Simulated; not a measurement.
## Computed properties of La2Y4O9 (B-type sites, C2/m)

All numbers come from an electronic-structure code. No magnetic order. The prototype was imposed, so other structures may be more stable.

Structure: La2Y4O9 on the sites of the B-type structure (relaxed group C2/m), at its r2SCAN minimum. The symmetry is C2/m (No. 12, monoclinic); a = 14.336 Å, b = 3.564 Å, c = 8.880 Å, β = 101.0° in the conventional setting, 14.85 Å³ an atom. Around Y lie 7 O at 2.23–2.66 Å; around Y lie 6 O at 2.18–2.56 Å; around La lie 7 O at 2.36–2.76 Å; around O lie 3 Y at 2.23–2.49 Å and 2 La at 2.52 Å; around O lie 1 Y at 2.18 Å and 3 La at 2.36–2.38 Å; around O lie 3 Y at 2.23–2.66 Å and 1 La at 2.42 Å; around O lie 4 Y at 2.23–2.48 Å; around O lie 4 Y at 2.56 Å and 2 La at 2.76 Å.

On this one geometry the levels give:
```tsv
level	k mesh	gap (eV)	kind	edges	least direct gap (eV)
PBE	8×8×4	3.79	indirect	Γ → Y₂	3.99
PBE+SOC	8×8×4	3.78	indirect	Γ → Y₂	3.98
r2SCAN	8×8×4	4.26	indirect	Γ → Y₂	4.46
HSE06	4×4×2	5.27	indirect	Γ → Y₂	5.50
PBE0	4×4×2	6.03	indirect	Γ → Y₂	6.25
```
PBE: smearing of 0.02 eV; the others have fixed occupations.
Wave cutoffs: 420 eV, 500 eV (r2SCAN).

With HSE06 the valence top lies at Γ and the conduction bottom at Y₂, 5.27 eV higher; the smallest vertical gap, at k = (3/8, 3/8, -1/4), is 5.50 eV. Spin-orbit coupling changes the PBE gap by 0.00 eV, to 3.78 eV.

r2SCAN covers 32 % of the step from PBE to HSE06. For gaps to 0.1 eV, spin-orbit coupling (up to 0.01 eV here) can be left out. All these functionals give a gap of the same kind, indirect.

r2SCAN (ground state on 6×6×4): ε∞: a tensor with principal values 4.06, 4.18, 4.23. Born charges, averaged over directions: Y +3.74 to +3.77, La +4.04, O -2.67 to -2.48 e. The program notes that the ground state's band table doesn't vouch for all the bands that the response reads.

Only the levels marked +SOC include spin-orbit coupling.

Coordinates of k points refer to the reciprocal vectors of the primitive cell of the runs.

The meshes of the hybrids are coarse, so their gaps aren't converged to the digits shown.

Run times: 8 timed runs behind this (inputs of 15 atoms) took 26 s to 6.6 min of wall time each (median 2.6 min), on one NVIDIA H100 GPU, with 2 threads of AMD EPYC 7R13 (Zen 3). Of these: PBE band structure, 26 s; r2SCAN single point, 79 s; r2SCAN relaxation, 85 s; HSE06 single point, 3.8 min; PBE0 single point, 4.5 min; PBE relaxation, 5.4 min. Each time covers all that its run computed. The hosts were shared, and the program was a development build.
